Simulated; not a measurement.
## Equation of state of magnesium, fcc

Level of theory: DFT, BLYP, plane waves (420 eV) with PAW, scalar-relativistic. (PAW data from PBE, frozen cores regenerated.)

The cell is scaled uniformly from the relaxed one, with fractional coordinates and shape fixed. Energies are extrapolated to zero smearing, pressures are those at the given smearing. Magnetic state: spin not included.

```json
{"V (Å³/atom)": "20.871", "E − E₀ (meV/atom)": "39.8", "P (GPa)": "5.10"}
{"V (Å³/atom)": "21.819", "E − E₀ (meV/atom)": "16.2", "P (GPa)": "3.03"}
{"V (Å³/atom)": "22.768", "E − E₀ (meV/atom)": "3.6", "P (GPa)": "1.36"}
{"V (Å³/atom)": "23.717", "E − E₀ (meV/atom)": "0.0", "P (GPa)": "0.01"}
{"V (Å³/atom)": "24.665", "E − E₀ (meV/atom)": "3.5", "P (GPa)": "-1.07"}
{"V (Å³/atom)": "25.614", "E − E₀ (meV/atom)": "12.8", "P (GPa)": "-1.94"}
{"V (Å³/atom)": "26.563", "E − E₀ (meV/atom)": "26.6", "P (GPa)": "-2.63"}
```

Q: Fit a third-order Birch-Murnaghan equation.

A: V₀ = 23.69 Å³/atom, B₀ = 30 GPa, B₀′ = 4.5.

Timing: 7 timed runs behind this (BLYP equation of state) took 0.56 to 0.8 s of wall time each (median 0.76 s), on 2 threads (processor not recorded). The program was a development build.
